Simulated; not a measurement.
## Two states of MnO₂

```
CELL_PARAMETERS angstrom
4.45263 0.00000 0.00000
0.00000 4.45263 0.00000
0.00000 0.00000 2.92695
ATOMIC_POSITIONS crystal
Mn 0.00000 0.00000 0.00000
Mn 0.50000 0.50000 0.50000
O 0.30400 0.30400 0.00000
O 0.69600 0.69600 0.00000
O 0.80400 0.19600 0.50000
O 0.19600 0.80400 0.50000
```

The numbers come from plane-wave PAW DFT: r2SCAN, with U_eff = 4.25 eV on Mn d (all-electron-ortho-atomic projectors), 500 eV, 5×5×8 Γ-centred k points, fermi-dirac occupations (width 0.0128 eV). Nothing was relaxed.

State A: Mn1 up, Mn2 up (collinear spin). State B: Mn1 up, Mn2 down (collinear spin).

Q: Compare the two self-consistent states.

A: State A is lower by 9.2 meV an atom at zero smearing. So small a gap isn't resolved on this mesh where a state is a metal.

```csv
state,free energy (meV/atom),largest moment in a small sphere (μB),net moment (μB/cell),gap on mesh (eV),pressure (GPa),largest force (eV/Å)
A,0.0,2.93,6.06,metal,-3.3,0.29
B,9.2,2.80,0.00,0.40,-6.7,0.37
```

Origin: a known structure type with other elements, at an estimated volume, so it need not be a known compound. Caveats: another magnetic order, which this cell may not hold, can open a gap; an odd or shifted mesh can miss the band edges, so this level's true gap may be smaller.

Run times: of two timed runs behind this (inputs of 6 atoms), the shorter took 1.8 min of wall time and the longer 1.9 min, on one thread of Intel Xeon Platinum 8259CL (Skylake/Cascade Lake). Launch command: `dft run input.yaml --threads 1 --pin off --max-ram 2560MiB --backend cpu --events-out ev --progress --plain --runs-dir out`. The hosts were shared with other jobs. The program was a development build.
